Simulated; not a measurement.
**Two states of CdNiF6**

```
CELL_PARAMETERS angstrom
5.17913 -0.14064 -0.05787
-2.71136 4.47660 0.02207
0.02922 -2.94464 4.54706
ATOMIC_POSITIONS crystal
F 0.46978 0.30859 0.29315
F 0.01724 0.45598 0.23990
F 0.81185 0.82329 0.24607
F 0.54618 0.73258 0.70885
F 0.00129 0.58135 0.74472
F 0.17047 0.18194 0.77234
Cd 0.55294 0.01799 0.50614
Ni 0.03622 0.05534 0.01411
```

Method: r2SCAN, with U_eff = 6.57 eV on Ni d (all-electron-ortho-atomic projectors); PAW, plane waves to 500 eV, 5×5×4 Γ-centred mesh, fermi-dirac occupations (width 0.0453 eV), atoms fixed.

State A: F1 up, F4 up, Ni8 up (collinear spin). State B: F1 down, F4 down, Ni8 up (collinear spin).

**Question.** Which state is lower, and how do they differ?

**Answer.** State B is lower by 4.2 meV an atom at zero smearing.

```tsv
state	free energy (meV/atom)	largest moment in a small sphere (μB)	net moment (μB/cell)	gap on mesh (eV)	pressure (GPa)	largest force (eV/Å)
A	4.2	1.43	1.98	0.29	-4.6	3.97
B	0.0	1.42	0.00	0.30	-4.6	3.97
```

Origin: a cell with some sites substituted, so it need not be a known compound. Caveats: an odd or shifted mesh can miss the band edges, so this level's true gap may be smaller; atoms or cell far from equilibrium; gaps of Fe, Co and Ni magnets come out low on these datasets.

Timing: of two timed runs behind this (inputs of 8 atoms), the shorter needed 4 min of wall time and the longer 4.5 min, on one thread (processor not recorded). The program was a development build.
